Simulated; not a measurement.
## Ionic part of the dielectric constant of Rb2S, mode by mode

Computed with DFT PBEsol, scalar-relativistic, plane waves, PAW. Plane waves to 420 eV; Γ-centred k mesh 6×6×6; fixed occupations. No spin polarisation. Phonons by linear response, acoustic sum rule imposed.

It takes space group Fm-3m (No. 225, cubic). Conventional cell: a = 7.680 Å, b = 7.680 Å, c = 7.680 Å, α = 90.00°, β = 90.00°, γ = 90.00°. Around S (site symmetry m-3m) lie 8 Rb at 3.33 Å. Rb (site symmetry -43m) is surrounded by 4 S at 3.33 Å.

The cell is the ideal cubic antifluorite prototype; whether it is the stable structure of this composition wasn't checked.

The primitive cell has V = 113.25 Å³ and ε∞,xx = 3.264. Each polar mode adds Δε = (4.92064×10⁷/V)·S/ν² along x, with S its oscillator strength in e²/amu, ν in cm⁻¹ and V in Å³.

**Question.** From these modes, find each Δε and ε0,xx.
```json
{"ν (cm⁻¹)": "144.7", "S_xx (e²/amu)": "0.1472"}
```

**Answer.**
```json
{"ν (cm⁻¹)": "144.7", "Δε": "3.06"}
```

The sum is 3.056, so ε0,xx = 6.32; the run's tensor has 6.32.

**Question.** Where do the longitudinal modes lie for a wave vector along x?

**Answer.** At 201 cm⁻¹. The Lyddane–Sachs–Teller product Π(ν_LO/ν_TO)² = 1.94 matches ε0/ε∞ = 1.94.

Cost: the PBEsol phonon run behind this took 38 s of wall time on one thread (processor not recorded). The command was `dft run input.yaml --threads 1 --pin off --max-ram 1228MiB --backend cpu --events-out ev --progress --plain --runs-dir out`. The program was a development build.
